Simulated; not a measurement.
Polymorphs of Hf3Cd

Computed with DFT PBE, scalar-relativistic, plane waves, PAW. Settings: cutoff 420 eV, Γ-centred meshes spaced at most about 0.3 Å⁻¹, and about 0.25 Å⁻¹ or finer for metals (2π included), Gaussian smearing. No spin polarisation.

The zero of energy is the elements' standard structures at the same level; no fitted shifts are applied.

Temperature and zero-point effects are left out. The comparison covers the computed candidates alone. Spin–orbit coupling, which can matter for Hf, is left out.

Invented guesses were relaxed alike, and ends that match in structure were merged. ΔE counts from the first row. Coordination counts all near atoms (those within 1.25 times the shortest distance at each site; a plus sign parts nearer from farther groups). The ends were matched against large subsets of the Crystallography Open Database and the Materials Project, so a missing match doesn't prove that a structure is unreported.

| # | reached from | type and space group | atoms | Å³/atom | coordination | ΔE (meV/atom) | gap on mesh (eV) | in databases |
| --- | --- | --- | --- | --- | --- | --- | --- | --- |
| 1 | Cu3Au (L1_2) type (Pm-3m) | Cu3Au (L1_2), Pm-3m (No. 221) | 4 | 21.6 | Hf 12, Cd 12 | 0 | 0.00 | no match |
| 2 | A15 type (Pm-3n) | A15, Pm-3n (No. 223) | 8 | 21.6 | Hf 2+12, Cd 12 | 27 | 0.00 | no match |
| 3 | Rb3Cd type (Fm-3m) | BiF3 (D0_3), Fm-3m (No. 225) | 4 | 21.5 | Hf 8+6, Cd 8+6 | 169 | 0.00 | no match |

The lowest: Space group Pm-3m (No. 221), cubic, a = 4.421 Å. Hf has 4 Cd at 3.13 Å and 8 Hf at 3.13 Å; Cd has 12 Hf at 3.13 Å. Its energy over the elements is 0.00 eV/atom. The formation energy is too near zero to say whether this cell lies below the elements. An observed structure of this formula, if there is one, may be missing.

Space group Pm-3m (No. 221). a = 4.421 Å, b = 4.421 Å, c = 4.421 Å, α = 90.00°, β = 90.00°, γ = 90.00°
| atom | site | symmetry | x | y | z |
| --- | --- | --- | --- | --- | --- |
| Hf | 3c | 4/mm.m | 0.0000 | 0.5000 | 0.5000 |
| Cd | 1a | m-3m | 0.0000 | 0.0000 | 0.0000 |

The second: Space group Pm-3n (No. 223), cubic, a = 5.571 Å. Hf has 2 Hf at 2.79 Å, 4 Cd at 3.11 Å and 8 Hf at 3.41 Å; around Cd lie 12 Hf at 3.11 Å. Counting all near atoms, the first has Hf 12, Cd 12 and the second has Hf 2+12, Cd 12. Cells relaxed within their symmetry can be saddle points.

```
Hf Cd
1.0
     5.57105    0.00000    0.00000
     0.00000    5.57105    0.00000
     0.00000    0.00000    5.57105
Hf Cd
6 2
Direct
  0.00000 0.50000 0.25000
  0.00000 0.50000 0.75000
  0.25000 0.00000 0.50000
  0.75000 0.00000 0.50000
  0.50000 0.75000 0.00000
  0.50000 0.25000 0.00000
  0.00000 0.00000 0.00000
  0.50000 0.50000 0.50000
```

Some candidate types were left out of the draw beforehand, so a known form may be missing.
